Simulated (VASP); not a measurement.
Crystal: DyTe.

```
Dy Te
1.0
     0.00000    3.04600    3.04600
     3.04600    0.00000    3.04600
     3.04600    3.04600    0.00000
Dy Te
1 1
Direct
  0.50000 0.50000 0.50000
  0.00000 0.00000 0.00000
```

The cell comes from a database or a generator and needn't be the stable form of this composition.

Base run:

| Quantity | Value |
| --- | --- |
| Program | VASP 6.6.1 |
| Functional | PBE |
| Potentials or basis | VASP PAW PBE potentials, release 64 (Dy, Te) |
| Cutoff | 520 eV |
| k mesh | 5 × 5 × 5 |
| Occupations | gaussian, width 0.05 eV |
| Spin | no spin polarisation |
| Hubbard terms | Dy f U = 5 eV |

Its results: band gap on the k mesh none (metal or under the smearing width); pressure 6.4 GPa.

Question: The run is repeated on the same cell with these changes: spin from no spin polarisation to collinear spin, random start; further incar settings from ALGO = Normal; EDIFF = 1e-06; NBANDS = 20 to ALGO = Normal; EDIFF = 1e-06; NBANDS = 24. What comes out?

Answer: Band gap on the k mesh none (metal or under the smearing width); pressure 3.3 GPa; net moment -4.56 μB per cell; site moments Dy -4.58; Te +0.01 μB.

Caveats: U without spin polarisation on a metal has little footing (some runs); the magnetic or orbital state may not be the lowest (some runs); spin-orbit coupling is left out, which moves the levels of the heavy elements (some runs).

Time and hardware: of two timed runs behind this (PBE+U single point; inputs of 2 atoms), the shorter needed 17 s of wall time and the longer 83 s, on one MPI rank of Intel Xeon Platinum 8488C (Sapphire Rapids). Launch command: `mpirun -np 1 vasp_std > vasp.out`. The hosts were shared, so the times are rough.
